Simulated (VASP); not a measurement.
# KI (Fm-3m) in VASP: a series of runs, part 2 of 2

VASP 6.6.1. Earlier steps stand in the parts before.

## (3) Single point, PBE-based screened hybrid with 35 % exact exchange

File POSCAR:

```
KI
1.0
    0.0000000000      3.5327750000      3.5327750000
    3.5327750000      0.0000000000      3.5327750000
    3.5327750000      3.5327750000      0.0000000000
I K
1 1
Direct
    0.5000000000      0.5000000000      0.5000000000
    0.0000000000      0.0000000000      0.0000000000
```

File INCAR.step1:

```
SYSTEM = KI
PREC     = Accurate       ! precision mode
ENCUT    = 520            ! plane-wave cutoff, eV
EDIFF    = 1E-5           ! SCF threshold, eV
ISMEAR   = -1             ! smearing method
SIGMA    = 0.05           ! smearing width, eV
LREAL    = .FALSE.        ! projectors in reciprocal space
LASPH    = .TRUE.         ! aspherical terms in the spheres
NELM     = 60             ! most SCF steps
ALGO     = Normal         ! electronic algorithm
ISIF     = 2              ! what is computed and relaxed
LWAVE    = .TRUE.         ! write WAVECAR
NBANDS   = 15             ! bands
GGA      = PE             ! functional
```

File INCAR.step2:

```
SYSTEM = KI
PREC     = Accurate       ! precision mode
ENCUT    = 520            ! plane-wave cutoff, eV
EDIFF    = 1E-6           ! SCF threshold, eV
ISMEAR   = -1             ! smearing method
SIGMA    = 0.05           ! smearing width, eV
LREAL    = .FALSE.        ! projectors in reciprocal space
LASPH    = .TRUE.         ! aspherical terms in the spheres
NELM     = 60             ! most SCF steps
ALGO     = Normal         ! electronic algorithm
ISIF     = 2              ! what is computed and relaxed
LWAVE    = .FALSE.        ! write WAVECAR
LCHARG   = .TRUE.         ! write CHGCAR
GGA      = PE             ! functional
LHFCALC  = .TRUE.         ! exact exchange
AEXX     = 0.35           ! exact-exchange fraction
HFSCREEN = 0.2078699      ! screening, 1/A
PRECFOCK = Normal       
LELF     = .TRUE.         ! ELF
LVHAR    = .TRUE.       
NBANDS   = 15             ! bands
ISTART   = 1
```

File KPOINTS:

```
Automatic mesh
0
G
  4 4 4
  0 0 0
```

Potentials or basis: VASP PAW PBE potentials, release 64 (I, K_sv).

Run with:

```console
> cat potpaw_PBE.64/I/POTCAR potpaw_PBE.64/K_sv/POTCAR > POTCAR
> cp INCAR.step1 INCAR
> mpirun -np 1 vasp_std > vasp.out
> cp INCAR.step2 INCAR
> mpirun -np 1 vasp_std > vasp.out
```

OUTCAR:

```text
SYSTEM = KI
   PREC = Accurate
   ENCUT = 520
   EDIFF = 1E-6
   ISMEAR = -1
   LREAL = .FALSE.
   LASPH = .TRUE.
   NELM = 60
   ISIF = 2
   GGA = PE
   LHFCALC = .TRUE.
   AEXX = 0.35
   HFSCREEN = 0.2078699
   PRECFOCK = Normal
   ISTART = 1

 ion  position               nearest neighbor table
   1  0.500  0.500  0.500-   2 3.53   2 3.53   2 3.53   2 3.53   2 3.53   2 3.53
   2  0.000  0.000  0.000-   1 3.53   1 3.53   1 3.53   1 3.53   1 3.53   1 3.53

  LATTYP: Found a face centered cubic cell.
 ALAT       =     7.0655500000

  Lattice vectors:

 A1 = (   0.0000000000,   3.5327750000,   3.5327750000)
 A2 = (   3.5327750000,   0.0000000000,   3.5327750000)
 A3 = (   3.5327750000,   3.5327750000,   0.0000000000)

Analysis of symmetry for initial positions (statically):
=====================================================================
 Subroutine PRICEL returns:
 Original cell was already a primitive cell.

 Routine SETGRP: Setting up the symmetry group for a
 face centered cubic supercell.

 Subroutine GETGRP returns: Found 48 space group operations
 (whereof 48 operations were pure point group operations)
 out of a pool of 48 trial point group operations.

The static configuration has the point symmetry O_h .

Analysis of symmetry for dynamics (positions and initial velocities):
=====================================================================
 Subroutine PRICEL returns:
 Original cell was already a primitive cell.

 Routine SETGRP: Setting up the symmetry group for a
 face centered cubic supercell.

 Subroutine GETGRP returns: Found 48 space group operations
 (whereof 48 operations were pure point group operations)
 out of a pool of 48 trial point group operations.

The dynamic configuration has the point symmetry O_h .

 Subroutine INISYM returns: Found 48 space group operations
 (whereof 48 operations are pure point group operations),
 and found     1 'primitive' translations

----------------------------------------------------------------------------------------

                                     Primitive cell

  volume of cell :      88.1816

  direct lattice vectors                    reciprocal lattice vectors
     0.000000000  3.532775000  3.532775000    -0.141531799  0.141531799  0.141531799
     3.532775000  0.000000000  3.532775000     0.141531799 -0.141531799  0.141531799
     3.532775000  3.532775000  0.000000000     0.141531799  0.141531799 -0.141531799

  length of vectors
     4.996098318  4.996098318  4.996098318     0.245140266  0.245140266  0.245140266

  position of ions in fractional coordinates (direct lattice)
     0.500000000  0.500000000  0.500000000
     0.000000000  0.000000000  0.000000000

  ion indices of the primitive-cell ions
   primitive index   ion index
                 1           1
                 2           2

----------------------------------------------------------------------------------------

 KPOINTS: Automatic mesh

Automatic generation of k-mesh.
 Grid dimensions read from file:
[... 34 lines left out ...]
   dimension x,y,z NGXF=    80 NGYF=   80 NGZF=   80
   ions per type =               1   1
   NGX,Y,Z   is equivalent  to a cutoff of  13.31, 13.31, 13.31 a.u.
   NGXF,Y,Z  is equivalent  to a cutoff of  26.62, 26.62, 26.62 a.u.
 SYSTEM =  KI
   PREC   = accura    normal or accurate (medium, high low for compatibility)
   ISTART =      1    job   : 0-new  1-cont  2-samecut
   ICHARG =      0    charge: 1-file 2-atom 10-const
   ISPIN  =      1    spin polarized calculation?
   LNONCOLLINEAR =      F non collinear calculations
   LSORBIT =      F    spin-orbit coupling
   LASPH  =      T    aspherical Exc in radial PAW
   ENCUT  =  520.0 eV  38.22 Ry    6.18 a.u.   9.29  9.29  9.29*2*pi/ulx,y,z
   NELM   =     60;   NELMIN=  2; NELMDL=  0     # of ELM steps
   EDIFF  = 0.1E-05   stopping-criterion for ELM
   LREAL  =      F    real-space projection
   EDIFFG = 0.1E-04   stopping-criterion for IOM
   NSW    =      0    number of steps for IOM
   IBRION =     -1    ionic relax: 0-MD 1-quasi-New 2-CG
   NFREE  =      0    steps in history (QN), initial steepest desc. (CG)
   ISIF   =      2    stress and relaxation
   ISYM   =      3    0-nonsym 1-usesym 2-fastsym
   POTIM  = 0.5000    time-step for ionic-motion
   TEBEG  =    0.0;   TEEND  =   0.0 temperature during run
   PSTRESS=    0.0 pullay stress
   NELECT =      16.0000    total number of electrons
   NUPDOWN=      -1.0000    fix difference up-down
   EMIN   =  10.00;   EMAX   =-10.00  energy-range for DOS
   EFERMI =   0.00;   METHOD = LEGACY
   ISMEAR =    -1;   SIGMA  =   0.05  broadening in eV -4-tet -1-fermi 0-gaus
   EFERMI_NEDOS =   21; number of points for ismear=-14 and -15
   IALGO  =     38    algorithm
   IMIX   =      1    mixing-type and parameters
     AMIX     =   0.40;   BMIX     =  1.00
     AMIX_MAG =   1.60;   BMIX_MAG =  1.00
  volume/ion in A,a.u.               =      44.09       297.54
  Fermi-wavevector in a.u.,A,eV,Ry     =   0.926806  1.751409 11.686988  0.858969
  Thomas-Fermi vector in A             =   2.052808
   LORBIT       =      0    0 simple, 1 ext, 2 COOP (PROOUT), +10 PAW based schemes
   GGA     = PE    functional components
   LHFCALC =     T    Hartree Fock is set to
   PRECFOCK=normal    Normal, Fast or Accurate (Low or Medium for compatibility)
   ENCUT4O =  -1.0   cutoff for four orbital integrals eV
   NKREDX  =     1    reduce k-point grid by
   NKREDY  =     1    reduce k-point grid by
   NKREDZ  =     1    reduce k-point grid by
   AEXX    =    0.3500 exact exchange contribution
   HFSCREEN=    0.2079 screening length (either q_TF or 0.3 A-1)
   HFSCREENC=   0.2079 screening length for correlation (either q_TF or 0.3 A-1)
   ENCUTFOCK=  -1.0 apply spherical cutoff to Coloumb kernel
   IVDW    =     0    specifies the selected vdW correction
   LEPSILON=     F    determine dielectric tensor
   LRPA    =     F    only Hartree local field effects (RPA)
 non-spin polarized calculation
  energy-cutoff  :      520.00
  volume of cell :       88.18
 maximum number of plane-waves:      2421
 NGX is ok and might be reduce to    40

 number of electron      15.9999999 magnetization

 Free energy of the ion-electron system (eV)
  ---------------------------------------------------
  ext. energy  EPLUGINS =         0.00000000
  ---------------------------------------------------
  free energy    TOTEN  =        -6.76140143 eV

  energy without entropy =       -6.76140143  energy(sigma->0) =       -6.76140143

 E-fermi :  -0.2938     XC(G=0):  -5.5911

 val. band max:       -1.4445132632   @ k =   0.0000   0.0000   0.0000
 cond. band min:       3.9182668169   @ k =   0.0000   0.0000   0.0000
 fundamental gap:      5.3627800801
 Fermi energy:        -0.2938267481

 k-point     1 :       0.0000    0.0000    0.0000
  band No.  band energies     occupation
      1     -33.1931      2.00000
      2     -14.7842      2.00000
      3     -14.7842      2.00000
      4     -14.7842      2.00000
      5     -13.1849      2.00000
      6      -1.4445      2.00000
      7      -1.4445      2.00000
      8      -1.4445      2.00000
      9       3.9183      0.00000
     10       6.6602      0.00000
     11       6.6602      0.00000
     12       6.6602      0.00000
     13       7.5448      0.00000
     14       7.5448      0.00000
[... 113 lines left out ...]
      2     -14.8408      2.00000
      3     -14.8177      2.00000
      4     -14.8177      2.00000
      5     -12.9401      2.00000
      6      -2.2369      2.00000
      7      -2.2369      2.00000
      8      -2.0805      2.00000
      9       6.5286      0.00000
     10       6.5286      0.00000
     11       6.7747      0.00000
     12       8.4892      0.00000
     13       9.2497      0.00000
     14      10.4106      0.00000
     15      10.8092      0.00000

------------------------ aborting loop because EDIFF is reached ----------------------------------------

  FORCE on cell =-STRESS in cart. coord.  units (eV):
  Direction    XX          YY          ZZ          XY          YZ          ZX
  --------------------------------------------------------------------------------------
  -------------------------------------------------------------------------------------
  Total        0.1778486      0.1778486      0.1778486     -0.0000000     -0.0000000      0.0000000
  in kB        3.2313425      3.2313425      3.2313425     -0.0000000     -0.0000000      0.0000000
  external PRESSURE =       3.2313425 kB  Pullay stress =       0.0000000 kB

 VOLUME and BASIS-vectors are now :
 -----------------------------------------------------------------------------
  energy-cutoff  :      520.00
  volume of cell :       88.18
      direct lattice vectors                 reciprocal lattice vectors
     0.000000000  3.532775000  3.532775000    -0.141531799  0.141531799  0.141531799
     3.532775000  0.000000000  3.532775000     0.141531799 -0.141531799  0.141531799
     3.532775000  3.532775000  0.000000000     0.141531799  0.141531799 -0.141531799

 POSITION                                       TOTAL-FORCE (eV/Angst)
 -----------------------------------------------------------------------------------
      3.53277      3.53277      3.53277         0.000000      0.000000     -0.000000
      0.00000      0.00000      0.00000        -0.000000     -0.000000      0.000000
 -----------------------------------------------------------------------------------
    total drift:                                0.000000      0.000000      0.000000

  FREE ENERGIE OF THE ION-ELECTRON SYSTEM (eV)
  ---------------------------------------------------
  free  energy   TOTEN  =        -6.7614014250 eV

  energy  without entropy=       -6.7614014250  energy(sigma->0) =       -6.76140143
```

It took 12 min on 1 thread of Intel Xeon Platinum 8259CL at 2.50GHz (Skylake/Cascade Lake), shared host; peak memory 0.35 GiB.

What came out:

* Free energy: -6.7614 eV
* Pressure: 0.3 GPa
* Band gap on the k mesh: 5.36 eV

Levels at points of the mesh, in eV from the valence-band top:
```
           k point  band 6  band 7  band 8  band 9  band 10  band 11
(0.00, 0.00, 0.00)    0.00    0.00    0.00    5.36     8.10     8.10
(0.50, 0.00, 0.00)   -1.42   -0.35   -0.35    6.89     9.39     9.69
(0.50, 0.50, 0.00)   -1.09   -0.41   -0.41    6.35     7.28    10.03
```

Caveat: the PAW data sets were made with another functional, which shifts forces and pressure a little; spin-orbit coupling is left out, which moves the levels of the heavy elements.

## (4) How close it comes

Step 2. A measured gap of KI is 6.32 eV (a printed reference work, monograph); the calculated 4.95 eV misses it by -1.37 eV. Spin-orbit coupling on I is left out. The value is that of PBE-based screened hybrid with 25 % exact exchange, without temperature or zero-point motion.

Step 3. Measured gap of KI: 6.32 eV (a printed reference work, monograph). This calculation gives 5.36 eV (-0.96 eV). Spin-orbit coupling on I is left out. The value is that of PBE-based screened hybrid with 35 % exact exchange, without temperature or zero-point motion.
